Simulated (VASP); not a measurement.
# BaF₂ (strained fluorite), PBE single-point calculation: VASP's output and the unnamed code's

POSCAR

```
Ba F
 1.0000000000000000
     0.0000000000000000    2.9732772210000000    2.9732772210000000
     2.9732772210000000    0.0000000000000000    2.9732772210000000
     2.9732772210000000    2.9732772210000000    0.0000000000000000
 Ba  F
   1   2
Cartesian
  0.0000000000000000  0.0000000000000000  0.0000000000000000
  1.4866386105000000  1.4866386105000000  1.4866386105000000
  4.4599158315000000  4.4599158315000000  4.4599158315000000
```

VASP ran with the recommended PBE PAW datasets (24 valence electrons in the cell).

From OUTCAR

```
k-points           NKPTS =     29   k-points in BZ     NKDIM =     29   number of bands    NBANDS=     19

   NELECT =      24.0000    total number of electrons

   dimension x,y,z NGX =    32 NGY =   32 NGZ =   32
   dimension x,y,z NGXF=    64 NGYF=   64 NGZF=   64

  energy-cutoff  :      520.00
  volume of cell :       52.57
      direct lattice vectors                 reciprocal lattice vectors
     0.000000000  2.973277221  2.973277221    -0.168164609  0.168164609  0.168164609
     2.973277221  0.000000000  2.973277221     0.168164609 -0.168164609  0.168164609
     2.973277221  2.973277221  0.000000000     0.168164609  0.168164609 -0.168164609

 k-points in reciprocal lattice and weights: KPOINTS created by Atomic Simulation Env
   0.00000000  0.00000000  0.00000000       0.002
   0.12500000  0.00000000  0.00000000       0.016
   0.25000000  0.00000000  0.00000000       0.016
   0.37500000  0.00000000  0.00000000       0.016
   0.50000000  0.00000000  0.00000000       0.008
   0.12500000  0.12500000  0.00000000       0.012
   0.25000000  0.12500000  0.00000000       0.047
   0.37500000  0.12500000  0.00000000       0.047
   ...

 E-fermi :  -1.0242

 k-point     1 :       0.0000    0.0000    0.0000
  band No.  band energies     occupation
      1     -24.4151      2.00000
      2     -20.6603      2.00000
      3     -20.3456      2.00000
      4      -8.9763      2.00000
      5      -8.9763      2.00000
      6      -8.9763      2.00000
      7      -3.4287      2.00000
      8      -3.4287      2.00000
      9      -3.4287      2.00000
     10      -1.6481      2.00000
     11      -1.6481      2.00000
     12      -1.6481      2.00000
     13       5.8170      0.00000
     14       8.1152      0.00000
     15       8.1152      0.00000
     16      10.9228      0.00000
     17      10.9228      0.00000
     18      10.9228      0.00000
     19      14.7886      0.00000

 k-point     2 :       0.1250    0.0000    0.0000
  band No.  band energies     occupation
      1     -24.3591      2.00000
      2     -20.6825      2.00000
      3     -20.4182      2.00000
      4      -9.0236      2.00000
      5      -9.0179      2.00000
      6      -9.0179      2.00000
      7      -3.3424      2.00000
      8      -3.3424      2.00000
      9      -3.1998      2.00000
     10      -1.7748      2.00000
     11      -1.6659      2.00000
     12      -1.6659      2.00000
     13       6.2051      0.00000
     14       8.1124      0.00000
     15       8.1124      0.00000
     16      10.7061      0.00000
     17      10.9284      0.00000
     18      10.9284      0.00000
     19      14.1127      0.00000

 k-point     3 :       0.2500    0.0000    0.0000
  band No.  band energies     occupation
      1     -24.2137      2.00000
      2     -20.7618      2.00000
      3     -20.5769      2.00000
      4      -9.1192      2.00000
      5      -9.1137      2.00000
      6      -9.1137      2.00000
      7      -3.1530      2.00000
      8      -3.1530      2.00000
      9      -2.6567      2.00000
     10      -2.0264      2.00000
     11      -1.6877      2.00000
     12      -1.6877      2.00000
     13       7.0647      0.00000
     14       8.1207      0.00000
     15       8.1207      0.00000
     16      10.2111      0.00000
     17      10.9576      0.00000
     18      10.9576      0.00000
     19      13.1297      0.00000

 k-point     4 :       0.3750    0.0000    0.0000
  band No.  band energies     occupation
      1     -24.0501      2.00000
      2     -20.9254      2.00000
      3     -20.6710      2.00000
      4      -9.2036      2.00000
      5      -9.2036      2.00000
      6      -9.1939      2.00000
      7      -2.9992      2.00000
      8      -2.9992      2.00000
      9      -2.2822      2.00000
     10      -2.0541      2.00000
     11      -1.6699      2.00000
     12      -1.6698      2.00000
     13       7.8314      0.00000
     14       8.1477      0.00000
     15       8.1477      0.00000
     16       9.4672      0.00000
     17      11.0141      0.00000
     18      11.0141      0.00000
     19      13.2064      0.00000

 k-point     5 :       0.5000    0.0000    0.0000
  band No.  band energies     occupation
      1     -23.9751      2.00000
      2     -21.0152      2.00000
      3     -20.6943      2.00000
      4      -9.2393      2.00000
      5      -9.2393      2.00000
      6      -9.2199      2.00000
      7      -2.9487      2.00000
      8      -2.9487      2.00000
      9      -2.3293      2.00000
     10      -1.8483      2.00000
     11      -1.6478      2.00000
     12      -1.6478      2.00000
     13       8.1640      0.00000
     14       8.1640      0.00000
     15       8.3737      0.00000
     16       8.7614      0.00000
     17      11.0494      0.00000
     18      11.0494      0.00000
     19      13.8320      0.00000

 ...

  Total        4.3400867      4.3400867      4.3400867     -0.0000000      0.0000000     -0.0000000
  in kB      132.2734792    132.2734792    132.2734792     -0.0000000      0.0000000     -0.0000000
  external PRESSURE =     132.2734792 kB  Pullay stress =       0.0000000 kB

 POSITION                                       TOTAL-FORCE (eV/Angst)
 -----------------------------------------------------------------------------------
      0.00000      0.00000      0.00000        -0.000000     -0.000000     -0.000000
      1.48664      1.48664      1.48664         0.000000     -0.000000      0.000000
      4.45992      4.45992      4.45992        -0.000000      0.000000     -0.000000
 -----------------------------------------------------------------------------------
    total drift:                               -0.000000     -0.000000      0.000000

  FREE ENERGIE OF THE ION-ELECTRON SYSTEM (eV)
  ---------------------------------------------------
  free  energy   TOTEN  =       -16.7835758372 eV

  energy  without entropy=      -16.7835758372  energy(sigma->0) =      -16.78357584
```

Each program uses its own PAW datasets. VASP's cell holds 24 valence electrons and the unnamed code's 24. The unnamed code's stress includes a Pulay correction; VASP's doesn't.

Question: What does the unnamed code give for the same cell and level of theory?

Answer: gap between bands v and c 7.38 eV; least direct gap 7.58 eV; pressure 11.3 GPa.

The unnamed code printed

```
SCF 1 converged in 8 iterations: F = -7572.153218 eV  dr2 = 2.18e-8
  greatest PAW one-centre occupation: 0.956 electrons in one spin orbital (limit 2), on the Ba atom at site 0 (counted from 0), in its partial waves of l = 0
NSCF: frozen V_eff on 7 k-points
SCF converged after 8 iterations
Free energy (F): -7572.153218 eV
Harris-Foulkes:  -7572.153218 eV  (|F-HF|=1.95e-8)
Internal energy: -7572.153218 eV  (E = F + TS)
E sigma→0 (E₀):  -7572.153218 eV
Fermi energy:    8.130855 eV
--- Per-component energies (eV) ---
  E_band       = -71.006556
  E_kinetic    = 588.633514
  E_local      = -1461.582744  (includes V_loc(G=0)·N_el)
  E_nonlocal   = 204.253223
  E_hartree    = 555.576337
  E_xc         = -331.517448
  E_vxc        = -345.166121  (∫ρ·V_xc dr)
  E_paw        = -5627.226492  (= ΣΔE_a)
  E_vpaw       = -168.295325  (= ΣTr[D̂ρ^β])
  E_aug_tail   = 0.004091  (compensation charges beyond the density's cutoff)
  E_ewald      = -1500.293699
  E_smearing   = -0.000000  (= −TS)
  E_closure    = -0.000000  (closes the sum)
  Σ components = -7572.153218   (vs F -7572.153218, Δ=0.00e0)
--- Forces (eV/Å), atoms counted from 1 ---
  atom   1  Ba    -0.00000000     0.00000000    -0.00000000
  atom   2  F      0.00000000     0.00000000     0.00000000
  atom   3  F     -0.00000000    -0.00000000    -0.00000000
  max |Σ_I F_I| component: 2.78e-17 eV/Å
--- Stress (GPa, compression-positive) ---
       11.308400      -0.000000       0.000000
        0.000000      11.308400      -0.000000
       -0.000000      -0.000000      11.308400
  P = ⅓ Tr σ = 11.3084 GPa (113.084 kbar)
--- Band table (eV; the first three rows and the last of 29) ---
  k-point 0: bands = ["-18.3892", "-14.7786", "-14.4207", "-2.9410", "-2.9410", "-2.9410", "2.4813", "2.4813", "2.4813", "4.2081", "4.2081", "4.2081", "11.7881", "14.1131", "14.1131", "16.8952"]
  k-point 1: bands = ["-18.3318", "-14.7992", "-14.4957", "-2.9904", "-2.9836", "-2.9836", "2.5653", "2.5653", "2.7047", "4.0894", "4.1945", "4.1945", "12.1741", "14.0988", "14.0988", "16.6504"]
  k-point 2: bands = ["-18.1823", "-14.8743", "-14.6625", "-3.0907", "-3.0816", "-3.0816", "2.7514", "2.7514", "3.2344", "3.8548", "4.1809", "4.1809", "13.0163", "14.0941", "14.0941", "16.0712"]
  k-point 28: bands = ["-17.7523", "-15.0910", "-15.0910", "-3.6280", "-3.1224", "-3.1224", "2.9068", "3.8506", "3.9019", "3.9988", "4.0056", "4.0056", "12.1769", "14.8333", "15.1248", "15.1248"]
```

Run time: the PBE single point behind this (3 atoms in its input) needed 23 s on one MPI rank of Intel Xeon Platinum 8488C. Command: `mpirun -np 1 vasp_std`. The host was shared with other jobs.
